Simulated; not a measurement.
LiBr (Fm-3m): G0W0 and the treatment of frequencies and band sums

```cif
data_structure
_symmetry_space_group_name_H-M 'P 1'
_symmetry_Int_Tables_number 1
_cell_length_a 3.8467
_cell_length_b 3.8467
_cell_length_c 3.8467
_cell_angle_alpha 60.000
_cell_angle_beta 60.000
_cell_angle_gamma 60.000
_cell_volume 40.25
loop_
_atom_site_label
_atom_site_type_symbol
_atom_site_fract_x
_atom_site_fract_y
_atom_site_fract_z
_atom_site_occupancy
Li1 Li 0.00000 0.00000 0.00000 1
Br1 Br 0.50000 0.50000 0.50000 1
```

Held fixed:

```json
{
  "orbitals": "PBE",
  "datasets": "soft PAW set, first generation",
  "k mesh": "4×4×4",
  "response cutoff": "200 eV",
  "wave cutoff": "420 eV",
  "spin-orbit coupling": "off"
}
```

The gap is read direct at Γ, linearised, between the Kohn-Sham band edges among the points solved. The direct gap is read between the top filled and lowest empty Kohn-Sham band at Γ. ε∞ is the electronic dielectric constant on this mesh. Runs with cut sums weigh the q → 0 term analytically. The completed-sum build treats it its own way, which on a coarse mesh shifts the gap as well.

```tsv
treatment	KS gap (eV)	G0W0 gap (eV)	direct at Γ (eV)	ε∞
contour deformation, sums cut at 259 empty bands	5.09	7.35	7.35	3.4
plasmon pole fitted at 16.56i eV, sums cut at 259 empty bands	5.09	7.29	7.29	3.4
contour deformation, 106 empty bands and completed sums (trial build, its own q → 0 term)	5.09	?	?	?
```

(1) Fill in the row for contour deformation, 106 empty bands and completed sums (trial build, its own q → 0 term).

Answers

(1) G0W0 gap 7.44 eV, direct at Γ 7.44 eV, ε∞ 3.4.

Soft PAW datasets can miss an all-electron G0W0 gap by more than 5 %. The cell is a model at fixed atoms and needn't be the relaxed known crystal. The mesh is coarse, so these are values at the stated settings, not converged ones. Band sums or response are cut, so the gap isn't at its basis limit.
